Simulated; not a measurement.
# CuTe, blende type, relaxed, part 2 of 2

Wanted: the geometry at rest of CuTe, blende type (a known structure type filled with other elements, at an estimated volume), relaxing cell and atoms at 20 GPa, and its electronic structure there.

DFT, PBE, with U_eff = 2.1 eV on Cu d, collinear spin, plane waves, PAW. Relaxing cell and atoms at 20 GPa.

**3. The log goes on**

Output, continued:

```text
preconditioner: auto → Kerker (q_TF=auto, 2.651 Å⁻¹)  [metal: Δε(μ)=0.025 eV  Ē_g=10.781 eV  σ=0.046 eV  W_gap=0.29  n_scr=28 (ndim 8)  ℏωp=23.7 eV  f_vac=0.037  D(μ)=4.06/eV (n_scr^D=36)]
spin=Collinear: Kerker preconditioning applied to the charge; magnetization (m = ρ↑ − ρ↓) channel mixes plain (no charge-response kernel on spin).
SCF iter   2: F=—  HF=-27208.885846 eV  |F-HF|=—  |Δ(HF+E_count)|=   7.61e-2  Δρ=6.52e-3 (↑6.52e-3 ↓3.68e-3)  dr2=1.57e-2  dr2_m=1.66e-2  M=0.028 μB ∫|m|=0.028 μB  β_m=0.31  ethr=7.80e-4  ⟨swp⟩=2.0  Hψ=3959  notcnv=0
SCF iter   3: F=—  HF=-27208.879651 eV  |F-HF|=—  |Δ(HF+E_count)|=   6.20e-3  Δρ=5.47e-3 (↑5.47e-3 ↓1.84e-3)  dr2=1.88e-2  dr2_m=7.92e-3  M=0.023 μB ∫|m|=0.023 μB  β_m=0.49  ethr=2.25e-5  ⟨swp⟩=2.0  Hψ=4315  notcnv=0  defer=162
SCF iter   4: F=—  HF=-27208.878392 eV  |F-HF|=—  |Δ(HF+E_count)|=   1.26e-3  Δρ=1.20e-3 (↑8.98e-4 ↓1.20e-3)  dr2=1.39e-3  dr2_m=1.31e-4  M=0.011 μB ∫|m|=0.011 μB  β_m=0.75  ethr=2.25e-5  ⟨swp⟩=2.0  Hψ=3737  notcnv=0  defer=162
SCF iter   5: F=—  HF=-27208.880456 eV  |F-HF|=—  |Δ(HF+E_count)|=   2.06e-3  Δρ=6.84e-4 (↑4.92e-4 ↓6.84e-4)  dr2=8.24e-4  dr2_m=1.36e-5  M=0.004 μB ∫|m|=0.004 μB  β_m=0.78  ethr=1.98e-6  ⟨swp⟩=2.0  Hψ=4560  notcnv=0  defer=162
SCF iter   6: F=—  HF=-27208.880331 eV  |F-HF|=—  |Δ(HF+E_count)|=   1.25e-4  Δρ=1.28e-4 (↑1.28e-4 ↓1.11e-4)  dr2=4.92e-5  dr2_m=5.31e-7  M=0.002 μB ∫|m|=0.002 μB  β_m=0.89  ethr=1.18e-6  ⟨swp⟩=2.0  Hψ=3272  notcnv=0  defer=162
SCF iter   7: F=—  HF=-27208.880355 eV  |F-HF|=—  |Δ(HF+E_count)|=   2.44e-5  Δρ=3.74e-5 (↑3.49e-5 ↓3.74e-5)  dr2=7.46e-6  dr2_m=3.06e-8  M=0.001 μB ∫|m|=0.001 μB  β_m=0.95  ethr=7.03e-8  ⟨swp⟩=2.0  Hψ=3488  notcnv=0  defer=162
SCF iter   8: F=—  HF=-27208.880360 eV  |F-HF|=—  |Δ(HF+E_count)|=   4.46e-6  Δρ=1.58e-5 (↑1.53e-5 ↓1.58e-5)  dr2=6.24e-7  dr2_m=9.54e-10  M=0.000 μB ∫|m|=0.000 μB  β_m=0.90  ethr=1.07e-8  ⟨swp⟩=2.2  Hψ=4030  notcnv=0  defer=162
iter 9 did not close the SCF: its close was put off for a magnetic moment that had not settled (scf_convergence_deferred on its scf_iter line)
SCF iter   9: F=-27208.880360 eV  HF=-27208.880360 eV  |F-HF|=1.54e-8  |Δ(HF+E_count)|=   7.07e-8  Δρ=3.17e-6 (↑3.02e-6 ↓3.17e-6)  dr2=2.78e-8  dr2_m=2.95e-10  M=-0.000 μB ∫|m|=0.000 μB  β_m=0.95  ethr=5.71e-10  ⟨swp⟩=13.3  Hψ=18708  notcnv=0
iter 10 did not close the SCF: its close was put off until two iterations running show no level that it waits for move by more than its bar (scf_convergence_deferred on its scf_iter line)
SCF iter  10: F=-27208.880360 eV  HF=-27208.880360 eV  |F-HF|=9.31e-10  |Δ(HF+E_count)|=   1.95e-8  Δρ=8.94e-7 (↑6.66e-7 ↓8.94e-7)  dr2=2.18e-9  dr2_m=5.01e-11  M=-0.000 μB ∫|m|=0.000 μB  β_m=0.97  ethr=3.97e-11  ⟨swp⟩=5.5  Hψ=14413  notcnv=0
SCF iter  11: F=-27208.880360 eV  HF=-27208.880360 eV  |F-HF|=1.82e-10  |Δ(HF+E_count)|=   1.24e-9  Δρ=2.59e-7 (↑2.42e-7 ↓2.59e-7)  dr2=3.09e-10  dr2_m=1.06e-11  M=-0.000 μB ∫|m|=0.000 μB  ethr=3.12e-12  ⟨swp⟩=4.7  Hψ=12409  notcnv=0
the starting moments were not kept: the SCF closed with an absolute magnetisation of 9.1e-6 μB, where they sum to 2 μB in size (2 sites). That is at most 0.1 of that sum. Measured as dr2_m measures the in/out step, that magnetisation stands 1.1e-11 eV from none, at or under the dr2_threshold of 4.0e-7 eV: it is no larger than a step whose dr2_m would equal this threshold.
SCF 3 converged in 11 iterations: F = -27208.880360 eV  dr2 = 3.09e-10
relax step   3: F+E_penalty+E_count = -27208.88035970 eV  Δ(F+E_penalty+E_count) = +8.807e-1 eV  max|allowed force component| = 4.944e-17 eV/Å  Δτ_max = 0.0000 Å  P = +19.244 GPa  Ω = 83.218 Å³  energy of the carried Pulay correction = +8.047e-3 eV  (11 SCF iters, dr2 threshold 4.00e-7 eV, accepted)
[... 15 lines left out ...]
relax step   4: F+E_penalty+E_count = -27208.81207893 eV  Δ(F+E_penalty+E_count) = +6.828e-2 eV  max|allowed force component| = 6.418e-17 eV/Å  Δτ_max = 0.0000 Å  P = +20.242 GPa  Ω = 82.606 Å³  energy of the carried Pulay correction = +8.243e-3 eV  (7 SCF iters, dr2 threshold 4.00e-7 eV, accepted)
[... 19 lines left out ...]
relax step   5: F+E_penalty+E_count = -27208.72230065 eV  Δ(F+E_penalty+E_count) = +8.978e-2 eV  max|allowed force component| = 5.529e-17 eV/Å  Δτ_max = 0.0000 Å  P = +21.552 GPa  Ω = 81.571 Å³  energy of the carried Pulay correction = +8.577e-3 eV  (9 SCF iters, dr2 threshold 4.00e-7 eV, accepted)
[... 14 lines left out ...]
relax step   6: F+E_penalty+E_count = -27208.68591221 eV  Δ(F+E_penalty+E_count) = +3.639e-2 eV  max|allowed force component| = 6.245e-17 eV/Å  Δτ_max = 0.0000 Å  P = +21.667 GPa  Ω = 80.936 Å³  energy of the carried Pulay correction = +8.784e-3 eV  (7 SCF iters, dr2 threshold 4.00e-7 eV, accepted)
[... 15 lines left out ...]
relax step   7: F+E_penalty+E_count = -27208.79539875 eV  Δ(F+E_penalty+E_count) = -1.095e-1 eV  max|allowed force component| = 6.418e-17 eV/Å  Δτ_max = 0.0000 Å  P = +20.021 GPa  Ω = 81.773 Å³  energy of the carried Pulay correction = +8.512e-3 eV  (7 SCF iters, dr2 threshold 4.00e-7 eV, accepted)
[... 14 lines left out ...]
relax step   8: F+E_penalty+E_count = -27208.79196778 eV  Δ(F+E_penalty+E_count) = +3.431e-3 eV  max|allowed force component| = 1.688e-16 eV/Å  Δτ_max = 0.0000 Å  P = +20.011 GPa  Ω = 81.745 Å³  energy of the carried Pulay correction = +8.521e-3 eV  (8 SCF iters, accepted)
Basis set: ecut = 420 eV, 1593 PW (Γ), exchange–correlation on 60×60×72 points (8 copies of the dense FFT grid, shifted against one another)
Initial wavefunctions: pseudopotential atomic-orbital guess (no wavefunctions were taken with the density)
iter 1 solved again at ethr=2.03e-7 eV; its pass at ethr=3.10e-3 eV (dr2=1.42e-4 eV) is discarded
SCF iter   1: F=—  HF=-27208.785391 eV  |F-HF|=—  |Δ(HF+E_count)|=         —  Δρ=1.73e-4 (↑1.73e-4 ↓1.73e-4)  dr2=2.00e-5  dr2_m=3.82e-14  M=0.000 μB ∫|m|=0.000 μB  β_m=0.30  ethr=2.03e-7  ⟨swp⟩=3.5  Hψ=18076  notcnv=0
preconditioner: auto → Resta (q_TF=auto, 2.659 Å⁻¹)  ε∞=5.7  [insulator: Δε(μ)=0.102 eV  Ē_g=11.002 eV  σ=0.046 eV  W_gap=0.62  n_scr=28 (ndim 8)  ℏωp=23.9 eV  f_vac=0.032  D(μ)=1.32/eV (n_scr^D=6)  ε∞_Penn≈5.7]
spin=Collinear: Resta preconditioning applied to the charge; magnetization (m = ρ↑ − ρ↓) channel mixes plain (no charge-response kernel on spin).
SCF iter   2: F=—  HF=-27208.785405 eV  |F-HF|=—  |Δ(HF+E_count)|=   1.33e-5  Δρ=2.10e-4 (↑2.10e-4 ↓2.10e-4)  dr2=7.35e-5  dr2_m=2.37e-14  M=-0.000 μB ∫|m|=0.000 μB  β_m=0.52  ethr=2.86e-8  ⟨swp⟩=2.0  Hψ=4740  notcnv=0
SCF iter   3: F=—  HF=-27208.785426 eV  |F-HF|=—  |Δ(HF+E_count)|=   2.10e-5  Δρ=7.71e-5 (↑7.71e-5 ↓7.71e-5)  dr2=6.51e-6  dr2_m=1.82e-14  M=-0.000 μB ∫|m|=0.000 μB  β_m=0.70  ethr=2.86e-8  ⟨swp⟩=2.0  Hψ=3506  notcnv=0
SCF iter   4: F=—  HF=-27208.785423 eV  |F-HF|=—  |Δ(HF+E_count)|=   2.83e-6  Δρ=1.41e-5 (↑1.41e-5 ↓1.41e-5)  dr2=2.32e-7  dr2_m=2.36e-14  M=-0.000 μB ∫|m|=0.000 μB  β_m=0.76  ethr=9.30e-9  ⟨swp⟩=2.0  Hψ=3554  notcnv=0
SCF iter   5: F=—  HF=-27208.785423 eV  |F-HF|=—  |Δ(HF+E_count)|=   5.53e-7  Δρ=8.78e-6 (↑8.78e-6 ↓8.78e-6)  dr2=1.37e-7  dr2_m=4.79e-16  M=-0.000 μB ∫|m|=0.000 μB  β_m=0.88  ethr=3.32e-10  ⟨swp⟩=2.0  Hψ=3542  notcnv=0
SCF iter   6: F=—  HF=-27208.785423 eV  |F-HF|=—  |Δ(HF+E_count)|=   3.48e-8  Δρ=8.55e-7 (↑8.55e-7 ↓8.55e-7)  dr2=5.56e-10  dr2_m=4.87e-16  M=0.000 μB ∫|m|=0.000 μB  β_m=0.91  ethr=1.96e-10  ⟨swp⟩=2.0  Hψ=3547  notcnv=0
SCF iter   7: F=—  HF=-27208.785423 eV  |F-HF|=—  |Δ(HF+E_count)|=   1.16e-9  Δρ=1.33e-7 (↑1.33e-7 ↓1.33e-7)  dr2=4.19e-11  dr2_m=2.47e-17  M=-0.000 μB ∫|m|=0.000 μB  β_m=0.96  ethr=1.00e-12  ⟨swp⟩=2.0  Hψ=4282  notcnv=0
SCF iter   8: F=-27208.785423 eV  HF=-27208.785423 eV  |F-HF|=2.18e-11  |Δ(HF+E_count)|=  7.28e-12  Δρ=1.84e-8 (↑1.84e-8 ↓1.84e-8)  dr2=9.15e-13  dr2_m=2.84e-19  M=-0.000 μB ∫|m|=0.000 μB  ethr=1.00e-12  ⟨swp⟩=5.0  Hψ=10136  notcnv=0
the starting moments were not kept: the SCF closed with an absolute magnetisation of 7.7e-10 μB, where they sum to 2 μB in size (2 sites). That is at most 0.1 of that sum. Measured as dr2_m measures the in/out step, that magnetisation stands 3.8e-20 eV from none, at or under the dr2_threshold of 4.0e-11 eV: it is no larger than a step whose dr2_m would equal this threshold.
SCF 9 converged in 8 iterations: F = -27208.785423 eV  dr2 = 9.15e-13
relax step   9: F+E_penalty+E_count = -27208.78542326 eV  Δ(F+E_penalty+E_count) = +6.545e-3 eV  max|allowed force component| = 1.688e-16 eV/Å  Δτ_max = 0.0000 Å  P = +19.994 GPa  Ω = 81.745 Å³  stress off target by 1.59e-2 GPa  SCF on the basis re-selected at this cell (its energy is not comparable with the rows above)  (8 SCF iters)
basis re-selected at this cell: Δ(F+E_penalty+E_count) = +6.545e-3 eV, ΔP = -0.016 GPa vs the last step (what re-selecting the basis moved, of the pressure what is left beyond the Pulay correction that the steps carried, after the strain that the cell walked since its last selection, with what the two solves' SCF thresholds leave and, on support functions, any second-order correction that the steps lacked; it is no measure of the basis error at this ecutwfc). The dense FFT grid was sized anew with the basis: this SCF ran on 30×30×36 points, the steps before it on 30×30×45, so part of this shift can come from that change (see relax.cell in the input reference). This SCF's stress stands 1.59e-2 GPa from its target on what of the cell is left free (relax.cell.stress_tol is 5.00e-2 GPa) and its largest allowed force component is 1.69e-16 eV/Å (relax.f_tol is 1.00e-2 eV/Å): within both
SCF converged after 8 iterations
Magnetization: -0.0000 μB (35.0000 up, 35.0000 down)
Absolute magnetization: 0.0000 μB (∫|ρ↑−ρ↓|, with the PAW one-centre terms)
Spin contamination: 0.0000 ħ² per cell (⟨S²⟩ above its minimum at these occupations)
Per-site moments (μB) at R_I (Å): [(-2.2207909730450808e-11, 0.9848731929689738), (-2.2207844200154695e-11, 0.9848731929689738), (-1.8335102317123257e-11, 0.9848731929689738), (-1.833511089600685e-11, 0.9848731929689738)]
Free energy (F): -27208.785423 eV
Harris-Foulkes:  -27208.785423 eV  (|F-HF|=2.18e-11)
Internal energy: -27208.784007 eV  (E = F + TS)
E sigma→0 (E₀):  -27208.784715 eV
Entropy (-TS):   -0.001416 eV (-0.354 meV/atom)
Fermi energy:    12.230615 eV
--- Per-component energies (eV) ---
  E_band       = -1330.516247
  E_kinetic    = 971.380886
  E_local      = -12618.850428  (includes V_loc(G=0)·N_el)
  E_nonlocal   = 165.350248
  E_hartree    = 6143.585482
  E_xc         = -431.577719
  E_vxc        = -444.843170  (∫ρ·V_xc dr)
  E_hubbard    = 0.486668  (on-site DFT+U / exact-exchange correction)
  E_vhub       = -19.523713  (the Hubbard potential's part of the band-sum identity)
  E_paw        = -12655.057994  (= ΣΔE_a)
  E_vpaw       = -1671.201150  (= ΣTr[D̂ρ^β])
  E_aug_tail   = 0.000234  (compensation charges beyond the density's cutoff)
  E_ewald      = -8784.101383
  E_smearing   = -0.001416  (= −TS)
  E_closure    = 0.000000  (closes the sum)
  Σ components = -27208.785423   (vs F -27208.785423, Δ=0.00e0)
--- Forces (eV/Å), atoms counted from 1 ---
  atom   1  Cu     0.00000000    -0.00000000    -0.00000000
  atom   2  Cu     0.00000000    -0.00000000    -0.00000000
  atom   3  Te    -0.00000000     0.00000000     0.00000000
  atom   4  Te    -0.00000000     0.00000000     0.00000000
  max |Σ_I F_I| component: 4.91e-16 eV/Å
--- Stress (GPa, compression-positive) ---
       19.999465      -0.000000       0.000000
        0.000000      19.999465       0.000000
        0.000000       0.000000      19.984133
  P = ⅓ Tr σ = 19.9944 GPa (199.944 kbar)
--- Band table (eV; the first three rows and the last of 60) ---
  k-point 0 ↑: bands = ["-100.4428", "-100.4428", "-57.8632", "-57.8632", "-57.8629", "-57.8629", "-57.7652", "-57.7649", "-24.5993", "-24.5973", "-24.5973", "-24.5938", "-24.5866", "-24.5866", "-24.5807", "-24.5760", "-24.5656", "-24.5561", "-1.0344", "1.3812", "6.4349", "7.3576", "7.3576", "7.4200", "7.7199", "7.7199", "8.0915", "8.3074", "8.3871", "8.7025", "9.3626", "9.5383", "9.5383", "13.7956", "13.7956", "14.1921", "14.6072", "14.7576", "16.8032", "18.2288", "18.2288", "18.5738", "21.8407", "22.2945"]
  k-point 1 ↑: bands = ["-100.4428", "-100.4428", "-57.8631", "-57.8631", "-57.8630", "-57.8630", "-57.7652", "-57.7649", "-24.5985", "-24.5958", "-24.5958", "-24.5946", "-24.5882", "-24.5882", "-24.5799", "-24.5765", "-24.5642", "-24.5575", "-0.7488", "0.9397", "6.4930", "7.2392", "7.3638", "7.3638", "7.5830", "7.5830", "8.1232", "8.2759", "8.3723", "8.3815", "10.0685", "10.0685", "10.3127", "12.8910", "12.8910", "12.9390", "14.5476", "15.9753", "17.0537", "18.4885", "19.0181", "19.0181", "22.5555", "23.1079"]
  k-point 2 ↑: bands = ["-100.4428", "-100.4428", "-57.8631", "-57.8631", "-57.8631", "-57.8631", "-57.7651", "-57.7651", "-24.5966", "-24.5966", "-24.5920", "-24.5920", "-24.5920", "-24.5920", "-24.5781", "-24.5781", "-24.5608", "-24.5608", "0.0196", "0.0196", "6.8168", "6.8168", "7.4213", "7.4213", "7.4213", "7.4213", "8.1996", "8.1996", "8.3302", "8.3302", "11.3336", "11.3336", "11.3336", "11.3336", "11.5434", "11.5434", "15.3894", "15.3894", "18.4053", "18.4053", "20.7374", "20.7374", "20.7374", "20.7374"]
  k-point 29 ↓: bands = ["-100.4428", "-100.4428", "-57.8632", "-57.8632", "-57.8631", "-57.8631", "-57.7650", "-57.7650", "-24.5947", "-24.5947", "-24.5945", "-24.5945", "-24.5924", "-24.5924", "-24.5768", "-24.5768", "-24.5616", "-24.5616", "0.9151", "0.9151", "6.7893", "6.7893", "7.1164", "7.1164", "8.0904", "8.0904", "8.1187", "8.1187", "8.3428", "8.3428", "8.8598", "8.8598", "8.8719", "8.8719", "10.1770", "10.1770", "20.0529", "20.0529", "21.2210", "21.2210", "21.6304", "21.6304", "22.4625", "22.4625"]
Occupation matrices written to <dir>
--- Relaxed structure (8 steps of the walk, 8 accepted, 1 SCFs on fresh bases) ---
  F+E_penalty+E_count = -27208.78542326 eV   max|allowed force component| = 1.688e-16 eV/Å   (the final SCF, on the basis selected at the relaxed cell)
  cell:  # Å, volume = 81.7454 Å³
    - [2.9211488188368553, 2.9211488188368553, -8.650163506788737e-32]
    - [-2.9211488188368553, 2.9211488188368553, -8.735091695503208e-32]
    - [8.492818871447192e-34, -1.7385255202291946e-31, 4.789892472897214]
  atoms:
    - { symbol: Cu, position: [-5.479591864605941e-33, 5.70020918033278e-33, -4.199404797673625e-34] }
    - { symbol: Cu, position: [0.49999999999999994, 0.49999999999999994, 0.5] }
    - { symbol: Te, position: [0.49999999999999994, 7.47573321083086e-33, 0.25] }
    - { symbol: Te, position: [2.2209147949794618e-32, 0.49999999999999994, 0.75] }
--- Löwdin populations: 4 sites ---
  site symbol       q [e]    m [muB]
     0     Cu     18.4837    -0.0000
     1     Cu     18.4837    -0.0000
     2     Te     16.3030    -0.0000
     3     Te     16.3030    -0.0000
  spilling = 0.006094 (of n_electrons = 70.000000)
--- Bader charges: 4 sites ---
  site symbol  charge [e]  shift [e]    m [muB]
     0     Cu      0.0106     0.0026     0.0000
     1     Cu      0.0106     0.0026     0.0000
     2     Te     -0.0106     0.0026     0.0000
     3     Te     -0.0106     0.0026     0.0000
  estimated error of the sums over rays = 4.8e-4 e
```

Run time: 1.7 min. Hardware: 2 threads of an x86-64 CPU, shared host; peak memory 0.6 GiB.

Step by step:

```tsv
step	energy from step 1 (eV/cell)	largest force component (eV/Å)	pressure (GPa)	volume (Å³)
1	0.0000	0.0000	-3.93	112.20
2	-0.0686	0.0000	3.79	96.68
3	0.8121	0.0000	19.24	83.22
4	0.8804	0.0000	20.24	82.61
5	0.9702	0.0000	21.55	81.57
6	1.0066	0.0000	21.67	80.94
7	0.8971	0.0000	20.02	81.77
8	0.9005	0.0000	20.01	81.75
9	0.9071	0.0000	19.99	81.75
```

Step 1 is the start. Step 9 repeats the geometry before on a plane-wave basis chosen anew for that cell, so the energy can jump there without any move; the table keeps such jumps.

| input's cell | before | after | change |
| --- | --- | --- | --- |
| a (Å) | 4.297 | 4.131 | -3.9 % |
| b (Å) | 4.297 | 4.131 | -3.9 % |
| c (Å) | 6.077 | 4.790 | -21.2 % |
| volume (Å³/atom) | 28.05 | 20.44 | -27.1 % |

With a target pressure of 20 GPa the walk minimises the enthalpy, not the energy.

**4. Density of states**

Counts of states in windows (eV from the Fermi level; tetrahedra), total and projected:

```tsv
from	to	total	Cu s	Cu d	Te p
-7.0	-6.0	0.20	0.03	0.05	0.11
-6.0	-5.0	4.21	0.42	1.58	2.11
-5.0	-4.0	9.18	0.10	7.38	1.65
-4.0	-3.0	8.85	0.17	8.00	0.48
-3.0	-2.0	2.58	0.08	1.12	1.19
-2.0	-1.0	2.54	0.06	0.70	1.58
-1.0	0.0	2.45	0.03	0.48	1.77
0.0	1.0	1.73	0.02	0.29	1.30
1.0	2.0	0.27	0.00	0.04	0.22
2.0	3.0	0.08	0.01	0.00	0.01
3.0	4.0	0.50	0.10	0.01	0.06
4.0	5.0	2.38	0.50	0.03	0.25
```

**5. Charges**

By element, from the tables in the log (a charge is positive for electrons lost): Löwdin charges also hold the electrons that the projection spills.

```tsv
element	atoms	Bader charge (e)	Bader volume (Å³)	Löwdin charge (e)
Cu	2	+0.01	14.4	+0.52
Te	2	-0.01	26.5	-0.30
```

Löwdin charges rest on a small set of atomic orbitals that misses 0.6 % of the electrons, so they need not add up to the cell's charge and can differ from Bader's even in sign.

Eigenvalues of the corrected shells' occupation matrices:

```tsv
atom	shell	spin	eigenvalues
Cu1	d	up	0.95 0.97 0.97 0.99 0.99
Cu1	d	down	0.95 0.97 0.97 0.99 0.99
Cu2	d	up	0.95 0.97 0.97 0.99 0.99
Cu2	d	down	0.95 0.97 0.97 0.99 0.99
```

**6. Maps of the fields**

Maps in the plane spanned by b and c at height 0.500 along a (axes of the input's cell), one cell: b runs left to right (13 points from zero), c bottom to top (15 points), 90° apart. Inside the augmentation spheres the fields are the smooth ones.

Valence density. Values in e/Å³, 15 rows by 13 columns:
```
 0.14  0.13  0.10  0.07  0.05  0.04  0.04  0.04  0.04  0.05  0.07  0.10  0.13
 0.06  0.06  0.05  0.05  0.05  0.05  0.06  0.06  0.05  0.05  0.05  0.05  0.06
 0.03  0.04  0.04  0.05  0.07  0.09  0.11  0.11  0.09  0.07  0.05  0.04  0.04
 0.03  0.03  0.04  0.07  0.11  0.18  0.23  0.23  0.18  0.11  0.07  0.04  0.03
 0.04  0.05  0.07  0.11  0.22  0.47  0.95  0.95  0.47  0.22  0.11  0.07  0.05
 0.09  0.10  0.12  0.19  0.47  2.36  7.98  7.98  2.36  0.47  0.19  0.12  0.10
 0.22  0.21  0.23  0.31  0.97  8.01 42.90 42.90  8.01  0.97  0.31  0.23  0.21
 0.51  0.48  0.42  0.43  1.03  8.01 42.80 42.80  8.01  1.03  0.43  0.42  0.48
 1.92  1.30  0.74  0.56  0.66  2.40  7.98  7.98  2.40  0.66  0.56  0.74  1.30
 9.43  6.14  1.64  0.68  0.48  0.56  0.96  0.96  0.56  0.48  0.68  1.64  6.14
17.20 11.60  3.13  0.71  0.39  0.26  0.24  0.24  0.26  0.39  0.71  3.13 11.60
14.10  9.47  2.47  0.61  0.29  0.16  0.12  0.12  0.16  0.29  0.61  2.47  9.47
 4.86  3.06  0.93  0.42  0.19  0.10  0.07  0.07  0.10  0.19  0.42  0.93  3.06
 0.81  0.67  0.44  0.24  0.12  0.06  0.04  0.04  0.06  0.12  0.24  0.44  0.67
 0.33  0.29  0.21  0.12  0.07  0.04  0.03  0.03  0.04  0.07  0.12  0.21  0.29
```

ELF. Values, 15 rows by 13 columns:
```
0.44 0.39 0.25 0.11 0.05 0.04 0.04 0.04 0.04 0.05 0.11 0.25 0.39
0.14 0.11 0.07 0.05 0.05 0.07 0.10 0.10 0.07 0.05 0.05 0.07 0.11
0.03 0.03 0.03 0.05 0.10 0.15 0.18 0.18 0.15 0.10 0.05 0.03 0.03
0.02 0.03 0.05 0.11 0.17 0.19 0.18 0.18 0.19 0.17 0.11 0.05 0.03
0.06 0.08 0.13 0.19 0.18 0.18 0.20 0.20 0.18 0.18 0.19 0.13 0.08
0.28 0.28 0.27 0.22 0.18 0.23 0.35 0.35 0.23 0.18 0.22 0.27 0.28
0.56 0.55 0.47 0.24 0.18 0.35 0.82 0.82 0.35 0.18 0.24 0.47 0.55
0.51 0.54 0.60 0.35 0.19 0.34 0.82 0.82 0.34 0.19 0.35 0.60 0.54
0.36 0.42 0.53 0.52 0.21 0.21 0.35 0.35 0.21 0.21 0.52 0.53 0.42
0.04 0.12 0.41 0.56 0.38 0.19 0.19 0.19 0.19 0.38 0.56 0.41 0.12
0.47 0.03 0.28 0.52 0.55 0.28 0.19 0.19 0.28 0.55 0.52 0.28 0.03
0.00 0.03 0.33 0.51 0.56 0.35 0.20 0.20 0.35 0.56 0.51 0.33 0.03
0.17 0.28 0.46 0.51 0.51 0.26 0.11 0.11 0.26 0.51 0.51 0.46 0.28
0.46 0.48 0.51 0.52 0.34 0.12 0.04 0.04 0.12 0.34 0.52 0.51 0.48
0.56 0.56 0.52 0.34 0.13 0.05 0.03 0.03 0.05 0.13 0.34 0.52 0.56
```

Atoms within 0.2 Å of the plane, in fractions of b and c: Cu at (0.50, 0.50), Te at (0.00, 0.25).

**7. Results**

This closing draws on all 2 parts.

| quantity | value |
| --- | --- |
| moves | 7 |
| largest move | 0.00 Å |
| space group (0.01 Å), before / after | F-43m / I-4m2 |
| cell | a = 4.131 Å, b = 4.131 Å, c = 4.790 Å, α = 90.00°, β = 90.00°, γ = 90.00° |
| volume | 20.44 Å³/atom (-27.1 %) |
| pressure at the end | 19.99 GPa |
| character | metal |
| density of states, mean within 0.25 eV of the Fermi level | 2.2 per eV per cell |
| Bader charges | Cu +0.01, Te -0.01 e |
| moments | none |

What this shows: The volume shrank by 27.1 %, and the atoms end where they began within the cell. The shape changed more than that tells: the edges moved by -4, -4, -21 %. Within 0.01 Å the space group went from F-43m to I-4m2. The cell is metallic; within 0.25 eV of the Fermi level the density of states averages 2.2 per eV per cell, mostly Te p (75 %) and Cu d (17 %). Bader's partition shows almost no charge transfer. No moment forms.

Limits of this run: the k mesh is coarse for a cell without a gap; a Hubbard term without moments, so a magnetic state may lie lower.
